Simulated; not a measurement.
Cu Kα1 powder pattern (kinematic, no thermal factors).
```json
{"2θ (°)": "15.23", "relative intensity": "82"}
{"2θ (°)": "22.45", "relative intensity": "34"}
{"2θ (°)": "27.24", "relative intensity": "33"}
{"2θ (°)": "30.73", "relative intensity": "48"}
{"2θ (°)": "38.40", "relative intensity": "42"}
{"2θ (°)": "39.41", "relative intensity": "100"}
{"2θ (°)": "42.48", "relative intensity": "37"}
{"2θ (°)": "45.83", "relative intensity": "5"}
{"2θ (°)": "46.85", "relative intensity": "8"}
{"2θ (°)": "48.57", "relative intensity": "7"}
{"2θ (°)": "50.79", "relative intensity": "67"}
{"2θ (°)": "56.19", "relative intensity": "14"}
{"2θ (°)": "62.00", "relative intensity": "4"}
{"2θ (°)": "62.83", "relative intensity": "19"}
{"2θ (°)": "64.01", "relative intensity": "6"}
{"2θ (°)": "64.25", "relative intensity": "6"}
{"2θ (°)": "68.75", "relative intensity": "7"}
{"2θ (°)": "70.79", "relative intensity": "14"}
{"2θ (°)": "71.46", "relative intensity": "16"}
{"2θ (°)": "73.57", "relative intensity": "7"}
{"2θ (°)": "77.83", "relative intensity": "19"}
{"2θ (°)": "79.78", "relative intensity": "17"}
{"2θ (°)": "82.24", "relative intensity": "4"}
{"2θ (°)": "84.81", "relative intensity": "10"}
{"2θ (°)": "86.82", "relative intensity": "5"}
{"2θ (°)": "87.34", "relative intensity": "2"}
{"2θ (°)": "89.16", "relative intensity": "2"}
{"2θ (°)": "89.89", "relative intensity": "7"}
```

The pattern is computed from a structure relaxed with the program, DFT PBE, scalar-relativistic, plane waves, PAW. No spin polarisation. Its elements are Al, N, Zr.

Q: Give the structure.

A: Zr2Al3N.
Space group P6mm (No. 183). a = 4.569 Å, b = 4.569 Å, c = 5.813 Å, α = 90.00°, β = 90.00°, γ = 120.00°
```json
{"atom": "Zr", "site": "2b", "symmetry": "3m.", "x": "0.3333", "y": "0.6667", "z": "0.6460"}
{"atom": "Al", "site": "2b", "symmetry": "3m.", "x": "0.3333", "y": "0.6667", "z": "0.1613"}
{"atom": "Al", "site": "1a", "symmetry": "6mm", "x": "0.0000", "y": "0.0000", "z": "0.9744"}
{"atom": "N", "site": "1a", "symmetry": "6mm", "x": "0.0000", "y": "0.0000", "z": "0.6530"}
```

A pattern alone doesn't exclude other cells with like lines; this is the one computed.

Another cell of Zr2Al3N relaxed alike, in Cmmm, lies 0.51 eV/atom lower, so this cell isn't the stable form at this level.

The cell was found from a structure generator's guess, not taken from experiment.

Wall time of the runs with 6 atoms in the input, where recorded: PBE single point, 2.3 min; PBE cell relaxation (2 runs), 1.8 to 2.9 min each. They ran on one thread of Arm Neoverse V2. Launch command: `dft run input.yaml --threads 1 --pin off --max-ram 2560MiB --backend cpu --events-out ev --progress --plain --runs-dir out`. The times give a sense of scale, and aren't a controlled comparison. The hosts were shared, so the times are rough. The program was a development build.
